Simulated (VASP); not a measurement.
BaO (strained rocksalt): one PBE single-point calculation in two programs

```cif
data_structure
_symmetry_space_group_name_H-M 'P 1'
_symmetry_Int_Tables_number 1
_cell_length_a 3.8910
_cell_length_b 3.8910
_cell_length_c 3.8910
_cell_angle_alpha 62.511
_cell_angle_beta 62.511
_cell_angle_gamma 62.511
_cell_volume 43.99
loop_
_atom_site_label
_atom_site_type_symbol
_atom_site_fract_x
_atom_site_fract_y
_atom_site_fract_z
_atom_site_occupancy
Ba1 Ba 0.00000 0.00000 0.00000 1
O1 O 0.50000 0.50000 0.50000 1
```

The two codes use different PAW datasets and cutoffs. VASP's cell holds 16 valence electrons and the unnamed code's 16. The unnamed code's stress includes a Pulay correction; VASP's doesn't.

Cutoffs: 520 eV in VASP, 420 eV in the unnamed code. k meshes: 8×8×8 and 8×8×8.

```csv
,VASP,unnamed code
gap between bands v and c,2.08 eV,2.15 eV
least direct gap,2.08 eV,2.15 eV
pressure,0.3 GPa,-1.2 GPa
```

Band v is the last that the valence electrons fill when counted band by band, and c is the next. Levels in eV from the top of v, the unnamed code:

| point | v−1 | v | c | c+1 |
| --- | --- | --- | --- | --- |
| Γ | -0.35 | -0.30 | 3.44 | 4.52 |
| X | -0.15 | 0.00 | 2.15 | 5.85 |
| K | -0.71 | -0.13 | 3.59 | 6.23 |
| L | -1.44 | -1.44 | 5.00 | 7.34 |
| W | -0.21 | -0.16 | 4.47 | 4.63 |

VASP:

| point | v−1 | v | c | c+1 |
| --- | --- | --- | --- | --- |
| Γ | -0.26 | -0.20 | 3.38 | 4.45 |
| X | -0.10 | 0.00 | 2.08 | 5.80 |
| K | -0.69 | -0.13 | 3.60 | 6.37 |
| L | -1.45 | -1.45 | 4.96 | 7.29 |
| W | -0.20 | -0.15 | 4.53 | 4.70 |

Run time: the PBE single point behind this (2 atoms in its input) took 44 s of wall time on one MPI rank of Intel Xeon Platinum 8488C. Launch command: `mpirun -np 1 vasp_std`. The host was shared with other jobs.
